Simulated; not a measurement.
## Calculated with an electronic-structure code: KZnP, settings compared

The command:

```bash
dft run input.yaml --threads 1 --pin off --max-ram 2560MiB --backend cpu --events-out ev --progress --plain --runs-dir out
```

Input:

```yaml
crystal:
  lattice:
    - [4.292656, 0.0, 0.0]
    - [-2.146328, 3.717553, 0.0]
    - [0.0, 0.0, 9.927948]
  atoms:
    - { symbol: K, position: [0.0, 0.0, 0.0] }
    - { symbol: K, position: [0.0, 0.0, 0.5] }
    - { symbol: Zn, position: [0.3333, 0.6667, 0.75] }
    - { symbol: Zn, position: [0.6666, 0.3333, 0.25] }
    - { symbol: P, position: [0.3333, 0.6667, 0.25] }
    - { symbol: P, position: [0.6666, 0.3333, 0.75] }
  symmetry: { tolerance: 0.0003 }
kpoints:
  mp_grid: { grid: [5, 5, 2], shift: [0, 0, 0] }
magnetization:
  spin_polarized: false
scf:
  occupations: { method: fermi_dirac, width: 0.033 }
hamiltonian:
  pseudopotentials: { kind: paw }
  xc: r2scan
basis:
  ecutwfc: 500
output:
  forces: true
  stress: true
  eigenvalues: true
  write_density: true
  write_potential: true
  elf: true
  volumetric_format: npy
relax:
  max_steps: 40
  cell: {}
```

Origin of the cell: a known structure type with other elements, at an estimated volume, so it need not be a known compound.

Output of this run (shortened):

```
Warning: the atoms were moved onto the symmetric positions of the space group found under crystal.symmetry.tolerance 3.0e-4 (fractional; no operation is sought that the atoms, as they stand i […]
Pseudopotentials: kind: paw
Pseudopotential: K, paw, valence charge 9, recommended cutoff 500 eV (meta_gga), K.paw
Pseudopotential: Zn, paw, valence charge 12, recommended cutoff 500 eV (meta_gga), Zn.paw
Pseudopotential: P, paw, valence charge 5, recommended cutoff 500 eV (meta_gga), P.paw
Functional definition: r2SCAN
  exchange = r2scan_x(k0 = k0, k1 = k1, a1 = a1)
  correlation = r2scan_c
Crystal: 6 atoms, lattice volume = 158.432 Å³
Basis set: ecut = 500 eV, 4027 PW (Γ), exchange–correlation on 128×128×300 points (64 copies of the dense FFT grid, shifted against one another)
Bands: 32, of which v1, the nominal top of the filled ones, is band 26 counted from 1 (25 counted from 0)
[… 12 lines left out …]
Initial density: superposition of atomic densities (neutral atoms: chi_scale 0, normalization atom), corrected by the library's trained network
Functional: x = r2scan, c = r2scan; τ floored in thin density (d = 2e-4 eV/Å³)
SCF iter   1: F=—  HF=-11257.767832 eV  Δρ=1.11e-2  dr2=1.16e-1  dr2_τ=7.78e-3
SCF iter   2: F=—  HF=-11257.765508 eV  Δρ=2.00e-3  dr2=4.70e-3  dr2_τ=5.36e-4  defer=16
SCF iter   3: F=—  HF=-11257.759728 eV  Δρ=2.05e-3  dr2=4.30e-3  dr2_τ=4.54e-5  defer=16
SCF iter   4: F=—  HF=-11257.759244 eV  Δρ=4.28e-4  dr2=3.23e-4  dr2_τ=5.95e-6  defer=16
SCF iter   5: F=—  HF=-11257.759329 eV  Δρ=1.14e-4  dr2=3.58e-5  dr2_τ=7.52e-7  defer=16
SCF iter   6: F=—  HF=-11257.759347 eV  Δρ=2.61e-5  dr2=9.39e-7  dr2_τ=1.90e-8  defer=16
SCF iter   7: F=-11257.759347 eV  HF=-11257.759347 eV  Δρ=4.33e-6  dr2=3.59e-8  dr2_τ=3.68e-9
relax step   1: F+E_penalty+E_count = -11257.759347 eV  Δ(F+E_penalty+E_count) = +0.000e0 eV  max|allowed force component| = 2.190e-16 eV/Å  Δτ_max = 0.0000 Å  P = -4.424 GPa  Ω = 158.432 Å³ […]
relax step   2: F+E_penalty+E_count = -11258.100232 eV  Δ(F+E_penalty+E_count) = -3.409e-1 eV  max|allowed force component| = 1.357e-16 eV/Å  Δτ_max = 0.0000 Å  P = -1.639 GPa  Ω = 149.051 Å³ […]
relax step   3: F+E_penalty+E_count = -11258.135036 eV  Δ(F+E_penalty+E_count) = -3.480e-2 eV  max|allowed force component| = 2.868e-16 eV/Å  Δτ_max = 0.0000 Å  P = +0.564 GPa  Ω = 143.769 Å³ […]
relax step   4: F+E_penalty+E_count = -11258.139195 eV  Δ(F+E_penalty+E_count) = -4.160e-3 eV  max|allowed force component| = 4.996e-16 eV/Å  Δτ_max = 0.0000 Å  P = -0.055 GPa  Ω = 145.067 Å³ […]
relax step   5: F+E_penalty+E_count = -11258.139246 eV  Δ(F+E_penalty+E_count) = -5.134e-5 eV  max|allowed force component| = 8.250e-16 eV/Å  Δτ_max = 0.0000 Å  P = -0.000 GPa  Ω = 144.919 Å³ […]
relax step   6: F+E_penalty+E_count = -11258.138027 eV  Δ(F+E_penalty+E_count) = +1.219e-3 eV  max|allowed force component| = 8.481e-16 eV/Å  Δτ_max = 0.0000 Å  P = -0.007 GPa  Ω = 144.919 Å³  stress off target by 1.01e-2 GPa […]
SCF 6 converged in 6 iterations: F = -11258.138027 eV  dr2 = 2.39e-11
basis re-selected at this cell: Δ(F+E_penalty+E_count) = +1.219e-3 eV, ΔP = -0.007 GPa vs the last step (what re-selecting the basis moved, of the pressure what is left beyond the Pulay corre […]
SCF converged after 6 iterations
Free energy (F): -11258.138027 eV
Harris-Foulkes:  -11258.138027 eV  (|F-HF|=4.00e-11)
Internal energy: -11258.138027 eV  (E = F + TS)
E sigma→0 (E₀):  -11258.138027 eV
Fermi energy:    6.535404 eV
--- Per-component energies (eV) ---
  E_band       = -208.985336
  E_kinetic    = 909.690080
  E_local      = -5286.053250  (includes V_loc(G=0)·N_el)
  E_nonlocal   = 1319.401756
  E_hartree    = 2149.972821
  E_xc         = -634.637912
  E_vxc        = -612.842333  (∫ρ·V_xc dr)
  E_paw        = -6419.536648  (= ΣΔE_a)
  E_vpaw       = -873.385652  (= ΣTr[D̂ρ^β])
  E_aug_tail   = -0.000113  (compensation charges beyond the density's cutoff)
  E_vtau       = 34.258702  (kinetic-family band-sum trace: ∫τ·v_τ [+ j·A + Jᵃ·Aᵃ] dr)
  E_ewald      = -3296.035469
  E_core_change = -0.939292  (= ΣΔE_core)
  E_smearing   = -0.000000  (= −TS)
  Σ components = -11258.138027   (vs F -11258.138027, Δ=0.00e0)
--- Forces (eV/Å), atoms counted from 1 ---
  atom   1  K      0.000000    -0.000000     0.000000
  atom   2  K     -0.000000    -0.000000    -0.000000
  atom   3  Zn     0.000000     0.000000     0.000000
  atom   4  Zn     0.000000    -0.000000    -0.000000
  atom   5  P     -0.000000     0.000000     0.000000
  atom   6  P      0.000000    -0.000000    -0.000000
  max |Σ_I F_I| component: 3.70e-17 eV/Å
--- Stress (GPa, compression-positive) ---
       -0.010082      -0.000000      -0.000000
       -0.000000      -0.010082       0.000000
       -0.000000       0.000000      -0.002128
  P = ⅓ Tr σ = -0.0074 GPa (-0.074 kbar)
--- Relaxed structure (5 steps of the walk, 5 accepted, 1 SCFs on fresh bases) ---
  F+E_penalty+E_count = -11258.138027 eV   max|allowed force component| = 8.481e-16 eV/Å   (the final SCF, on the basis selected at the relaxed cell)
  cell:  # Å, volume = 144.9193 Å³
    - [4.061793, 0.0, 0.0]
    - [-2.030896, 3.517616, -2.210e-18]
    - [0.0, -5.903e-18, 10.142850]
  atoms:
    - { symbol: K, position: [-1.849e-17, 0.0, 0.0] }
    - { symbol: K, position: [-1.849e-17, 0.0, 0.5] }
    - { symbol: Zn, position: [0.333333, 0.666667, 0.750000] }
    - { symbol: Zn, position: [0.666667, 0.333333, 0.25] }
    - { symbol: P, position: [0.333333, 0.666667, 0.25] }
    - { symbol: P, position: [0.666667, 0.333333, 0.750000] }
```

The same input was run again with these changes:

1. `scf.algorithm` default → density_mixing
2. `scf.n_extra_bands` default → 32
3. `magnetization` { spin_polarized: false } → { spin_polarized: true } (starts: random); `relax.f_tol` default → 0.001; `relax.max_displacement` default → 0.3; typed moments: K1 -0.5, K2 1, Zn3 0.5, Zn4 4, P5 -1, P6 2
4. `scf.lower_state_search` default → light

```csv
run,end,SCF iterations,volume (Å³/atom),max force component (eV/Å),moment (μB),ΔE(σ→0) (meV/atom)
base,converged,38,24.15,0.000,–,0
1,converged,38,24.15,0.000,–,0.00
2,converged,36,24.15,0.000,–,0.00
3,converged,67,24.15,0.000,0.00,0.00
4,converged,38,24.15,0.000,–,0.00
```

Energies are compared only where functional, datasets, charge and starting cell are the same.

Caveats of the base run: the relaxation held the start's symmetry, so the end may be a saddle point.

Run 3: a starting moment was lost.

The base run ran for 57 s of wall time on 1 CPU thread(s) of a shared host, from the program's own first density.
